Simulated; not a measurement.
Theory: DFT PBE, scalar-relativistic, plane waves, PAW. All cells share a 420 eV cutoff and Γ-centred k meshes spaced at most about 0.3 Å⁻¹ (about 0.25 or finer for metals, 2π included). No spin polarisation.

All energies are static (0 K, no zero-point motion).

Two forms of Sn2Sb3Te were relaxed alike.

A. Space group P-3m1 (No. 164), trigonal, a = 4.408 Å, c = 10.757 Å. Sn is surrounded by 6 Sb at 3.07–3.10 Å; around Sb on a site of symmetry 3m lie 3 Sn at 3.07 Å and 3 Te at 3.17 Å; Sb on a site of symmetry -3m is surrounded by 6 Sn at 3.10 Å; around Te lie 6 Sb at 3.17 Å.

B. Space group P-3m1 (No. 164), trigonal, a = 4.430 Å, c = 10.801 Å. Sn is surrounded by 3 Sb at 3.08 Å and 3 Te at 3.19 Å; Sb on a site of symmetry 3m is surrounded by 3 Sn at 3.08 Å and 3 Sb at 3.12 Å; Sb on a site of symmetry -3m has 6 Sb at 3.12 Å; Te has 6 Sn at 3.19 Å.

Question: Which placement of the atoms is lower in energy, and by how much?

Answer: B is lower, by 75 meV/atom. The two share one framework of sites and differ in which element sits where. A has space group P-3m1 (No. 164), 30.2 Å³/atom and no gap on its mesh; B has space group P-3m1 (No. 164), 30.6 Å³/atom and no gap. Counting Sb or Te atoms around Sn (for each partner element, those within 1.25 times its shortest distance or 1.15 times the sum of covalent radii, where it is the nearest in units of that sum or under 1.3), A and B both have Sn 6. Both come from invented guesses.

Spin–orbit coupling, which can matter for Sb and Te, is left out. Cells relaxed within their symmetry can be saddle points.
